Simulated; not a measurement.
## What a trial cell of ScRu relaxes into

Method: DFT PBE, scalar-relativistic, plane waves, PAW. Cutoff 420 eV, Γ-centred k mesh, Gaussian smearing, no spin polarisation in the final step.

The start puts ScRu on the zinc blende structure type (F-43m, No. 216), with Sc in place of Zn, Ru in place of S, at a guessed volume.

```
CELL_PARAMETERS angstrom
0.00000 2.58680 2.58680
2.58680 0.00000 2.58680
2.58680 2.58680 0.00000
ATOMIC_POSITIONS crystal
Sc 0.00000 0.00000 0.00000
Ru 0.75000 0.75000 0.75000
```

Cell and atoms relax at zero pressure; the relaxation can't lower the symmetry of the start. After a coarse first stage the cell is made exact in the group found at 0.06 Å.

Energies over the elements count from the elements' standard structures at the same level, with no empirical corrections.

**Question.** Describe the relaxed structure.

**Answer.** It keeps F-43m (No. 216). The result has the zinc blende structure. Conventional cell: a = 5.719 Å. Sc is coordinated by 4 Ru at 2.48 Å; Ru is coordinated by 4 Sc at 2.48 Å.

```cif
data_structure
_symmetry_space_group_name_H-M 'F-43m'
_symmetry_Int_Tables_number 216
_cell_length_a 5.7194
_cell_length_b 5.7194
_cell_length_c 5.7194
_cell_angle_alpha 90.000
_cell_angle_beta 90.000
_cell_angle_gamma 90.000
_cell_volume 187.09
loop_
_atom_site_label
_atom_site_type_symbol
_atom_site_symmetry_multiplicity
_atom_site_Wyckoff_symbol
_atom_site_fract_x
_atom_site_fract_y
_atom_site_fract_z
_atom_site_occupancy
Sc1 Sc 4 a 0.00000 0.00000 0.00000 1
Ru1 Ru 4 c 0.25000 0.25000 0.25000 1
```

**Question.** What are its volume, energy, density and gap?

**Answer.** The volume per atom is 23.39 Å³, the density is 5.18 g/cm³ and the energy over the elements is 1.17 eV/atom. The gap on the 16×16×16 mesh is 0 eV (a metal).

The final run used a 16×16×16 mesh on its 2-atom cell and 0.10 eV smearing. For metals, differences of a few meV/atom aren't resolved. Symmetry constrained the relaxation, so the result can be a saddle point. The steps took about 60 core-seconds in all.

Cost: 3 runs of about 0.94 core-minutes in all, on Arm Neoverse V1 (shared hosts).